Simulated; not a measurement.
All numbers below come from DFT PBE, scalar-relativistic, plane waves, PAW. All cells share a 420 eV cutoff and Γ-centred k meshes spaced at most about 0.3 Å⁻¹ (about 0.25 or finer for metals, 2π included). No spin polarisation.

Temperature and zero-point effects are left out.

Question: Which of these relaxed structures of ScSiTe3 is the lowest in energy?
A.

Space group Cmmm (No. 65). a = 5.487 Å, b = 11.173 Å, c = 5.376 Å, α = 90.00°, β = 90.00°, γ = 90.00°
```json
{"atom": "Sc", "site": "2a", "symmetry": "mmm", "x": "0.0000", "y": "0.0000", "z": "0.0000"}
{"atom": "Si", "site": "2b", "symmetry": "mmm", "x": "0.5000", "y": "0.0000", "z": "0.0000"}
{"atom": "Te", "site": "2d", "symmetry": "mmm", "x": "0.0000", "y": "0.0000", "z": "0.5000"}
{"atom": "Te", "site": "4j", "symmetry": "m2m", "x": "0.5000", "y": "0.1648", "z": "0.5000"}
```

B.

Space group R3m:H (No. 160). a = 7.661 Å, b = 7.661 Å, c = 8.710 Å, α = 90.00°, β = 90.00°, γ = 120.00°
| atom | site | symmetry | x | y | z |
| --- | --- | --- | --- | --- | --- |
| Sc | 3a | 3m | 0.0000 | 0.0000 | 0.2291 |
| Si | 3a | 3m | 0.0000 | 0.0000 | 0.5520 |
| Te | 9b | .m | 0.1789 | 0.8211 | 0.6592 |

Answer: B. The other, A, lies 265 meV/atom higher. Both come from invented guesses. The lowest form computed isn't among them: it has space group P4mm (No. 99), 36.5 Å³/atom and lies 152 meV/atom below the best shown.

These runs have no spin–orbit coupling, which can matter for Te. Cells relaxed within their symmetry can be saddle points. Some types were kept out of the candidates beforehand, so the set may lack a known form.
